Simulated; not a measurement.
The calculation used an electronic-structure code, DFT PBE, scalar-relativistic, plane waves, PAW, and for the lanthanide a 4f-in-core norm-conserving potential. Settings: cutoff 630 eV, Γ-centred meshes spaced at most about 0.3 Å⁻¹, and about 0.25 Å⁻¹ or finer for metals (2π included), Gaussian smearing. No spin polarisation in the final relaxations.

All energies are static (0 K, no zero-point motion).

Two relaxed structures of DyMgSb3:

A.

Space group Pm-3m (No. 221). a = 5.744 Å, b = 5.744 Å, c = 5.744 Å, α = 90.00°, β = 90.00°, γ = 90.00°
```json
{"atom": "Dy", "site": "1b", "symmetry": "m-3m", "x": "0.5000", "y": "0.5000", "z": "0.5000"}
{"atom": "Mg", "site": "1a", "symmetry": "m-3m", "x": "0.0000", "y": "0.0000", "z": "0.0000"}
{"atom": "Sb", "site": "3c", "symmetry": "4/mm.m", "x": "0.0000", "y": "0.5000", "z": "0.5000"}
```

B.

Space group Pm-3m (No. 221). a = 5.330 Å, b = 5.330 Å, c = 5.330 Å, α = 90.00°, β = 90.00°, γ = 90.00°
```json
{"atom": "Dy", "site": "1a", "symmetry": "m-3m", "x": "0.0000", "y": "0.0000", "z": "0.0000"}
{"atom": "Mg", "site": "1b", "symmetry": "m-3m", "x": "0.5000", "y": "0.5000", "z": "0.5000"}
{"atom": "Sb", "site": "3c", "symmetry": "4/mm.m", "x": "0.5000", "y": "0.5000", "z": "0.0000"}
```

Question: Which form is favoured at zero pressure, and by what margin per atom?

Answer: B is lower, by 104 meV/atom. A has the cubic perovskite type, space group Pm-3m (No. 221), 37.9 Å³/atom and no gap on its mesh; B has the cubic perovskite type, space group Pm-3m (No. 221), 30.3 Å³/atom and no gap. Counting Sb atoms around Dy and Mg (those within 1.25 times the shortest such distance or 1.15 times the sum of covalent radii; the shortest distance is added where it is long for a bond), A has Dy 6, Mg 12 from 4.1 Å and B has Dy 12, Mg 6. The denser one is the lower, and pressure would at first widen the difference. Even the lower one lies +0.19 eV/atom against the reference forms of the elements (uncorrected), so neither is stable at this level. Both come from invented guesses. A third cell relaxed alike, in Pmmm, lies 0.52 eV/atom below the lower of the two.

Spin–orbit coupling, which can matter for Sb, is left out. Cells relaxed within their symmetry can be saddle points.

The lanthanide is trivalent by construction, without f bands, f moments or other valences.

Run times: 3 of the runs behind this (PBE cell relaxation; inputs of 5 atoms) took 41 s to 4.4 min of wall time each, on one thread of Arm Neoverse V2. Launch command: `dft run input.yaml --threads 1 --pin off --max-ram 2560MiB --backend cpu --events-out ev --progress --plain --runs-dir out`. The hosts were shared with other jobs. The program was a development build.
